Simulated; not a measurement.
Input

```yaml
crystal:
  lattice:
    - [0.0, 4.8586151745, 4.8586151745]
    - [4.8586151745, 0.0, 4.8586151745]
    - [4.8586151745, 4.8586151745, 0.0]
  atoms:
    - { symbol: K, position: [0.125, 0.125, 0.125] }
    - { symbol: K, position: [0.875, 0.875, 0.875] }
hamiltonian:
  xc: r2scan0
  pseudopotentials:
    kind: paw
    paw:
      K: "pseudopotentials/K.paw"
basis:
  ecutwfc: 500
  fft_grid_basis: typed
kpoints:
  mp_grid: { grid: [3, 3, 3], shift: [0, 0, 0] }
magnetization:
  spin_polarized: false
scf:
  occupations: { method: fermi_dirac, width: 0.1 }
```

Terminal output

```
Engine: dft, aarch64-unknown-linux-gnu
Pseudopotentials: kind: paw
Pseudopotential: K, paw, valence charge 9, recommended cutoff 500 eV (meta_gga) 
Functional definition: r2SCAN0
  parameter a = 0.25
  parameter k0 = 0.174
  parameter k1 = 0.065
  parameter a1 = 4.9479
  exchange = (1 - a)*r2scan_x(k0 = k0, k1 = k1, a1 = a1) + a*exact_x
  correlation = r2scan_c
Crystal: 2 atoms, lattice volume = 229.386 Å³
Basis set: ecut = 500 eV, 5817 PW (Γ), exchange–correlation on 216×216×216 points (64 copies of the dense FFT grid, shifted against one another)
Bands: 13, of which v1, the nominal top of the filled ones, is band 9 counted from 1 (8 counted from 0)
Symmetry: 48 space group operations
Space group: Fd-3m (ITA 227), of the structure as read, at distance tolerance 6.1e-5 Å
k-points: 4 of 27
Non-local potential: K, projectors of the file, l = 0: 3, l = 1: 2, l = 2: 2
PAW form: soft (Blöchl's): semilocal exchange-correlation on the pseudo side does not see the compensation charge
PAW frozen core: K, regenerated for the run's functional, and the local potential with it (the file was generated under x = pbe(κ = 0.804, μ = 0.2195149727645171), c = pbe(β = 0.06672455060314922))
PAW one-centre angular grid: K, 302 points (default); XC on 160 Gauss nodes
Initial density: superposition of atomic densities (neutral atoms: chi_scale 0, normalization atom), corrected by the library's trained network
Initial wavefunctions: pseudopotential atomic-orbital guess
Functional: x = r2scan, c = r2scan; τ floored in thin density (d = 2e-4 eV/Å³), warm-up for x = 0.75 r2scan + 0.25 exact, c = r2scan; τ floored in thin density (d = 2e-4 eV/Å³)
SCF iter   1: F=—  HF=-3084.266813 eV  |F-HF|=—  |Δ(HF+E_count)|=         —  Δρ=2.43e-3  dr2=2.65e-2  dr2_τ=6.56e-4  ethr=1.77e-3  ⟨swp⟩=15.0  Hψ=301  notcnv=0
SCF iter   2: F=—  HF=-3084.267068 eV  |F-HF|=—  |Δ(HF+E_count)|=   2.55e-4  Δρ=9.71e-4  dr2=5.52e-3  dr2_τ=7.70e-5  ethr=1.47e-4  ⟨swp⟩=5.2  Hψ=135  notcnv=0
iter 3 solved again at ethr=6.36e-7 eV; its pass at ethr=3.06e-5 eV (dr2=1.14e-4 eV) is discarded
SCF iter   3: F=—  HF=-3084.268613 eV  |F-HF|=—  |Δ(HF+E_count)|=   1.55e-3  Δρ=1.74e-4  dr2=1.27e-4  dr2_τ=2.01e-6  ethr=6.36e-7  ⟨swp⟩=4.8  Hψ=259  notcnv=0
SCF iter   4: F=-3084.268841 eV  HF=-3084.268840 eV  |F-HF|=1.47e-6  |Δ(HF+E_count)|=   2.27e-4  Δρ=6.54e-5  dr2=1.51e-5  dr2_τ=2.65e-6  ethr=6.36e-7  ⟨swp⟩=4.5  Hψ=135  notcnv=0  defer=1
SCF 1 stopped early in 4 iterations: F = -3084.268841 eV  dr2 = 1.51e-5
Initial density: handed on by an earlier stage of this run
Initial wavefunctions: those handed on with the density
Functional: x = 0.75 r2scan + 0.25 exact, c = r2scan; τ floored in thin density (d = 2e-4 eV/Å³)
Frozen-core exchange: fock
SCF iter   1: F=—  HF=-3084.110303 eV  |F-HF|=—  |Δ(HF+E_count)|=         —  Δρ=4.51e-4  dr2=1.37e-4  dr2_τ=2.62e-4  ethr=8.36e-7  ⟨swp⟩=15.5  Hψ=352  notcnv=2
SCF iter   2: F=—  HF=-3084.110270 eV  |F-HF|=—  |Δ(HF+E_count)|=   3.31e-5  Δρ=1.83e-4  dr2=3.42e-5  dr2_τ=3.22e-6  ethr=6.90e-7  ⟨swp⟩=3.5  Hψ=100  notcnv=0
SCF iter   3: F=—  HF=-3084.110265 eV  |F-HF|=—  |Δ(HF+E_count)|=   4.08e-6  Δρ=3.11e-5  dr2=3.27e-4  dr2_τ=4.32e-7  ethr=1.21e-7  ⟨swp⟩=3.0  Hψ=99  notcnv=0
SCF iter   4: F=—  HF=-3084.111814 eV  |F-HF|=—  |Δ(HF+E_count)|=   1.55e-3  Δρ=2.35e-5  dr2=4.16e-5  dr2_τ=5.20e-8  ethr=1.17e-8  ⟨swp⟩=6.5  Hψ=209  notcnv=0  defer=6
Mixer restart at iter 4: flushing history
SCF iter   5: F=—  HF=-3084.111924 eV  |F-HF|=—  |Δ(HF+E_count)|=   1.10e-4  Δρ=1.80e-5  dr2=1.22e-5  dr2_τ=1.90e-8  ethr=1.17e-8  ⟨swp⟩=6.0  Hψ=187  notcnv=0  defer=4
SCF iter   6: F=—  HF=-3084.111946 eV  |F-HF|=—  |Δ(HF+E_count)|=   2.26e-5  Δρ=1.30e-5  dr2=3.86e-6  dr2_τ=8.08e-9  ethr=1.17e-8  ⟨swp⟩=5.2  Hψ=142  notcnv=0  defer=3
SCF iter   7: F=-3084.111954 eV  HF=-3084.111954 eV  |F-HF|=8.13e-9  |Δ(HF+E_count)|=   7.30e-6  Δρ=2.73e-6  dr2=2.95e-8  dr2_τ=4.01e-9  ethr=1.17e-8  ⟨swp⟩=5.0  Hψ=143  notcnv=0  defer=2
SCF 2 converged in 7 iterations: F = -3084.111954 eV  dr2 = 2.95e-8
hybrid outer 1: dexx = +2.280e-3 eV, tail = 2.13e-6 eV
Frozen-core exchange: fock
SCF iter   1: F=—  HF=-3084.111985 eV  |F-HF|=—  |Δ(HF+E_count)|=         —  Δρ=1.56e-5  dr2=1.38e-7  dr2_τ=9.29e-8  ethr=5.92e-8  ⟨swp⟩=10.2  Hψ=197  notcnv=0
SCF iter   2: F=-3084.111985 eV  HF=-3084.111985 eV  |F-HF|=4.11e-10  |Δ(HF+E_count)|=   9.21e-9  Δρ=7.84e-6  dr2=3.68e-8  dr2_τ=8.54e-9  ethr=7.57e-10  ⟨swp⟩=4.2  Hψ=119  notcnv=0  defer=6
SCF 3 converged in 2 iterations: F = -3084.111985 eV  dr2 = 3.68e-8
hybrid outer 2: dexx = +5.157e-8 eV, tail = 9.94e-8 eV, Δε = 1.24e-3 eV (about 3.22e-4 eV left of the loop's levels)
hybrid SCF converged: 2 outer / 9 inner (+4 warm-up), last move |dexx| = 5.16e-8 eV, tail = 9.94e-8 eV
Stability not checked: this state was not tested for a lower state beside it, because the functional holds exact exchange (a hybrid, or Hartree-Fock), whose exchange loop this test does not read (fock_operator; see scf.lower_state_search)
Free energy (F): -3084.111985 eV
Frozen-core exchange: fock
Harris-Foulkes:  -3084.111985 eV  (|F-HF|=4.11e-10)
Internal energy: -3084.107336 eV  (E = F + TS)
E sigma→0 (E₀):  -3084.109661 eV
Entropy (-TS):   -0.004649 eV (-2.325 meV/atom)
Fermi energy:    0.508888 eV
--- Per-component energies (eV) ---
  E_band       = -365.853467
  E_kinetic    = 503.320082
  E_local      = -1788.376690  (includes V_loc(G=0)·N_el)
  E_nonlocal   = 26.060843
  E_hartree    = 661.228426
  E_xc         = -202.688785
  E_vxc        = -277.279308  (∫ρ·V_xc dr)
  E_exx        = -54.092353  (= α·E_x^exact, valence–valence)
  E_paw        = -1582.447626  (= ΣΔE_a)
  E_vpaw       = -58.517812  (= ΣTr[D̂ρ^β])
  E_aug_tail   = -0.000004  (compensation charges beyond the density's cutoff)
  E_vtau       = 14.671647  (kinetic-family band-sum trace: ∫τ·v_τ [+ j·A + Jᵃ·Aᵃ] dr)
  E_ewald      = -646.584091
  E_core_change = -0.527137  (= ΣΔE_core)
  E_smearing   = -0.004649  (= −TS)
  E_closure    = 0.000000  (closes the sum)
  Σ components = -3084.111985   (vs F -3084.111985, Δ=0.00e0)
--- Band table (eV) ---
  k-point 0: bands = ["-36.5841", "-36.5726", "-18.2096", "-18.2096", "-18.2096", "-18.1546", "-18.1546", "-18.1546", "-2.0368", "3.5501", "3.5501", "3.5501"]
  k-point 1: bands = ["-36.5822", "-36.5745", "-18.2141", "-18.2141", "-18.2092", "-18.1567", "-18.1502", "-18.1502", "-1.2473", "1.3692", "3.2790", "3.2790"]
  k-point 2: bands = ["-36.5812", "-36.5755", "-18.2191", "-18.2191", "-18.1966", "-18.1693", "-18.1455", "-18.1455", "-0.9472", "2.1029", "2.6443", "2.6584"]
  k-point 3: bands = ["-36.5798", "-36.5769", "-18.2230", "-18.2188", "-18.1937", "-18.1723", "-18.1459", "-18.1424", "-0.0477", "1.0888", "1.2402", "2.7942"]
  guard bands above this table: 1 of the run's 13 bands, where the rule asks 2: the bands that hold charge and the lowest empty level above them stay in the table. The solve was not asked for them (output.publish_guard_bands: true or output.eigenvalues: true publishes all)
```

Command:

```sh
dft run input.yaml --threads 4 --pin off --max-ram 8192MiB --backend cpu --events-out ev --progress --plain --runs-dir out
```

On 4 threads of Arm Neoverse N1 (shared host) this took about 18 s of wall time and 62 s of CPU time, with 2.2 GiB at the peak.
